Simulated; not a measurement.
The calculation used DFT PBE, scalar-relativistic, plane waves, PAW. Settings: cutoff 420 eV, Γ-centred meshes spaced at most about 0.3 Å⁻¹, and about 0.25 Å⁻¹ or finer for metals (2π included), Gaussian smearing. Spin is collinear.

Temperature and zero-point effects are left out.

Two forms of YbAg2F2 were relaxed alike.

1. (parallel moments up to 0.2 μB)

Space group P-4m2 (No. 115). a = 3.982 Å, b = 3.982 Å, c = 7.236 Å, α = 90.00°, β = 90.00°, γ = 90.00°
```tsv
atom	site	symmetry	x	y	z
Yb	1d	-4m2	0.0000	0.0000	0.5000
Ag	2g	2mm.	0.0000	0.5000	0.9965
F	2g	2mm.	0.0000	0.5000	0.3865
```

2. (parallel moments up to 0.2 μB)

Space group P-3m1 (No. 164). a = 3.583 Å, b = 3.583 Å, c = 9.837 Å, α = 90.00°, β = 90.00°, γ = 120.00°
| atom | site | symmetry | x | y | z |
| --- | --- | --- | --- | --- | --- |
| Yb | 1a | -3m. | 0.0000 | 0.0000 | 0.0000 |
| Ag | 2d | 3m. | 0.3333 | 0.6667 | 0.4056 |
| F | 2d | 3m. | 0.3333 | 0.6667 | 0.9013 |

Task: Which form is favoured at zero pressure, and by what margin per atom?

Result: They are level within the accuracy (1 meV/atom apart, with cell 1 the lower in these runs). Cell 1 has space group P-4m2 (No. 115), 23.0 Å³/atom and no gap on its mesh; cell 2 has space group P-3m1 (No. 164), 21.9 Å³/atom and no gap. Counting F atoms around Ag and Yb (those within 1.25 times the shortest such distance or 1.15 times the sum of covalent radii, 1.27 where that leaves under three; the shortest distance is added where it exceeds 1.18 times the sum of covalent radii), cell 1 has Yb 4, Ag 1 from 2.8 Å and cell 2 has Yb 6, Ag 3 from 3.7 Å. In cell 1, Yb has 4 F at 2.15 Å; Ag has 4 Ag at 2.82 Å and 1 F at 2.82 Å; F has 2 Yb at 2.15 Å and 1 Ag at 2.82 Å. In cell 2, Yb has 6 F at 2.28 Å; Ag has 3 Ag at 2.78 Å; around F lie 3 Yb at 2.28 Å and 3 F at 2.84 Å. Both come from invented guesses. The lowest form computed isn't among them: it has space group P4mm (No. 99), 20.1 Å³/atom and lies 40 meV/atom below the best shown.

The k mesh leaves some 4 meV/atom of noise in the energy of each metallic cell. Weakly bound directions are ill-defined at this level, which has no dispersion term (P-3m1), and this can change margins and order among such cells. The 4f shell of Yb is treated without a Hubbard U. Another magnetic order may lie lower. Cells relaxed within their symmetry can be saddle points. Some structure types and database cells were kept out of the candidates from the start, so a known form may be missing.
